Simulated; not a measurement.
# In2Si2O7: ¹⁷O NMR of the central transition

Cell: a COD entry, ions relaxed with PBE at fixed cell.

```xyz
22
Lattice="0.0000 4.7065 4.7065 4.7065 0.0000 4.7065 4.7065 4.7065 0.0000" Properties=species:S:1:pos:R:3 pbc="T T T"
In    5.8831    5.8831    5.8831
In    5.8831    3.5299    3.5299
In    3.5299    3.5299    5.8831
In    3.5299    5.8831    3.5299
Si    1.1766    1.1766    1.1766
Si    1.1766    3.5299    3.5299
Si    3.5299    3.5299    1.1766
Si    3.5299    1.1766    3.5299
O     7.0598    7.0598    7.0598
O     4.7065    4.7065    4.7065
O     0.5051    2.3533    2.3533
O     4.7065    7.5649    4.7065
O     4.2014    2.3533    2.3533
O     4.7065    1.8481    4.7065
O     2.3533    0.5051    2.3533
O     4.7065    4.7065    7.5649
O     2.3533    4.2014    2.3533
O     4.7065    4.7065    1.8481
O     1.8481    4.7065    4.7065
O     2.3533    2.3533    0.5051
O     7.5649    4.7065    4.7065
O     2.3533    2.3533    4.2014
```

Sites (sets of like atoms) are named by element and the number of their first atom in this list.

Computed with an electronic-structure code: DFT, r2SCAN, plane waves and PAW, scalar-relativistic, 500 eV cutoff, Γ-centred 5×5×5 k-points, Fermi–Dirac smearing 0.02 eV.

¹⁷O has I = 5/2 and Q = -25.58 mb (Pyykkö 2018); at 14.1 T its Larmor frequency is ν₀ = 81.4 MHz. Only the quadrupole interaction is simulated: positions count from each site's isotropic chemical shift, and J coupling is left out, as are shift anisotropy and dipolar coupling, which fast spinning averages.

Question: Simulate the second-order pattern (fast magic-angle spinning, Gaussian broadening 0.05 kHz) of site O11 (2 Si at 1.79 Å, angle 136°; also 2 In at 2.37 Å).

Answer: The calculation gives C_Q = -3.28 MHz and η = 0.95, so ν_Q = 0.492 MHz and the centre of gravity lies at -12.7 ppm (-1.03 kHz).

| offset (kHz) | height |
| --- | --- |
| -2.396 | 0 |
| -2.287 | 4 |
| -2.177 | 15 |
| -2.067 | 17 |
| -1.958 | 17 |
| -1.848 | 19 |
| -1.738 | 20 |
| -1.629 | 22 |
| -1.519 | 24 |
| -1.409 | 27 |
| -1.300 | 46 |
| -1.190 | 86 |
| -1.080 | 100 |
| -0.971 | 64 |
| -0.861 | 50 |
| -0.751 | 42 |
| -0.642 | 37 |
| -0.532 | 34 |
| -0.422 | 31 |
| -0.313 | 29 |
| -0.203 | 27 |
| -0.093 | 25 |
| 0.016 | 8 |
| 0.126 | 0 |

Run time: the run behind this (22 atoms in its input) needed 29 s on one thread of Intel Xeon Platinum 8488C (Sapphire Rapids). Launch command: `dft run input.yaml --threads 1 --pin off --max-ram 2560MiB --backend cpu --events-out ev --progress --plain --runs-dir out`. The host was shared, and the program was a development build.
